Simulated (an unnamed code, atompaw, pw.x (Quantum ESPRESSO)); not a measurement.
## What a changed setting does to a pw.x run (bcc Ca)

Potential: PAW, atompaw 4.2.0.5, PBE; core [Ne], reference 3s2 3p6 3d0 4s1.5 4p0.5; waves: 3s (bound): rc 1.60 bohr; 4s (bound): rc 1.70 bohr; 3p (bound): rc 1.65 bohr; 4p (bound): rc 2.70 bohr; 3d (bound, empty): rc 2.70 bohr; 3d channel at 0.1 Ry: rc 2.70 bohr; local part: troulliermartins scheme with l = 3 at 0 Ry, radius 2.65 bohr; core correction: smooth core density matched at 2.50 bohr; augmentation: sinc compensation charge, radius 2.38 bohr; PAW radius 2.70 bohr; waves and projectors: custom rrkj gramschmidtortho.

The reference run (k-mesh 11³, cutoffs 60/600 Ry, Fermi–Dirac 0.01 Ry, mixing_beta 0.4, conv_thr 1e-9, no spin) gives -0.04 GPa at 42.182 Å³/atom, where all-electron LAPW gives 0.00 GPa. This run, with its own iteration cap, changes conv_thr to 1e-18, a wrong or extreme entry chosen on purpose.

```
&control
  calculation='scf', prefix='x', pseudo_dir='./', outdir='./tmp', tstress=.true., disk_io='none'
/
&system
  ibrav=0, nat=1, ntyp=1, ecutwfc=60, ecutrho=600, nbnd=12,
  occupations='smearing', smearing='fd', degauss=0.01
/
&electrons
  conv_thr=1e-18, mixing_beta=0.4, electron_maxstep=70
/
ATOMIC_SPECIES
Ca 1.0 Ca.UPF
CELL_PARAMETERS angstrom
  -2.19291800 2.19291800 2.19291800
  2.19291800 -2.19291800 2.19291800
  2.19291800 2.19291800 -2.19291800
ATOMIC_POSITIONS crystal
Ca 0.0000 0.0000 0.0000
K_POINTS automatic
11 11 11 0 0 0
```

```bash
pw.x < Ca.scf.in > Ca.scf.out
```

How does the run end?

It converges in 19 iterations; the free energy moves by +0.0 meV/atom and the pressure by +0.00 GPa. The result is that of the reference run.

```
Message from routine setup:
     using ibrav=0 with symmetry is DISCOURAGED, use correct ibrav instead
     lattice parameter (alat)  =       7.1776  a.u.
     unit-cell volume          =     284.6582 (a.u.)^3
     number of electrons       =        10.00
     number of Kohn-Sham states=           12
     kinetic-energy cutoff     =      60.0000  Ry
     charge density cutoff     =     600.0000  Ry
     scf convergence threshold =      1.0E-18
     Exchange-correlation= SLA PW PBX PBC
     number of k points=    56  Fermi-Dirac smearing, width (Ry)=  0.0100
     iteration #  1     ecut=    60.00 Ry     beta= 0.40
     total energy              =    -133.52173279 Ry
     estimated scf accuracy    <       0.00604790 Ry
     iteration #  2     ecut=    60.00 Ry     beta= 0.40
     total energy              =    -133.52246315 Ry
     estimated scf accuracy    <       0.00057874 Ry
     iteration #  3     ecut=    60.00 Ry     beta= 0.40
     total energy              =    -133.52330455 Ry
     estimated scf accuracy    <       0.00010893 Ry
     iteration #  4     ecut=    60.00 Ry     beta= 0.40
     total energy              =    -133.52341943 Ry
     estimated scf accuracy    <       0.00000751 Ry
     iteration #  5     ecut=    60.00 Ry     beta= 0.40
     total energy              =    -133.52343851 Ry
     estimated scf accuracy    <       0.00000315 Ry
     iteration #  6     ecut=    60.00 Ry     beta= 0.40
     total energy              =    -133.52343884 Ry
     estimated scf accuracy    <       0.00000017 Ry
     [... 7 iterations left out ...]
     iteration # 14     ecut=    60.00 Ry     beta= 0.40
     total energy              =    -133.52343895 Ry
     estimated scf accuracy    <          1.3E-14 Ry
     iteration # 15     ecut=    60.00 Ry     beta= 0.40
     total energy              =    -133.52343895 Ry
     estimated scf accuracy    <          1.5E-15 Ry
     iteration # 16     ecut=    60.00 Ry     beta= 0.40
     total energy              =    -133.52343895 Ry
     estimated scf accuracy    <          1.1E-15 Ry
     iteration # 17     ecut=    60.00 Ry     beta= 0.40
     total energy              =    -133.52343895 Ry
     estimated scf accuracy    <          4.8E-18 Ry
     iteration # 18     ecut=    60.00 Ry     beta= 0.40
     total energy              =    -133.52343895 Ry
     estimated scf accuracy    <          1.7E-17 Ry
     iteration # 19     ecut=    60.00 Ry     beta= 0.40
     the Fermi energy is     4.8070 ev
!    total energy              =    -133.52343895 Ry
     estimated scf accuracy    <          7.6E-19 Ry
     smearing contrib. (-TS)   =      -0.00623879 Ry
     The total energy is F=E-TS. E is the sum of the following terms:
     one-electron contribution =     -37.33500930 Ry
     hartree contribution      =      22.45433880 Ry
     xc contribution           =     -10.51437084 Ry
     ewald contribution        =     -43.90951706 Ry
     one-center paw contrib.   =     -64.21264177 Ry
     convergence has been achieved in  19 iterations
          total   stress  (Ry/bohr**3)                   (kbar)     P=       -0.43
     Message from routine punch:
     Nothing written, as per user request (disk_io='none')
```

The run took about 28 s on one core of a shared host (AMD EPYC 9R45 96-Core Processor, 96 threads, 376 GiB, load 58).

Quantum ESPRESSO was version 7.5.
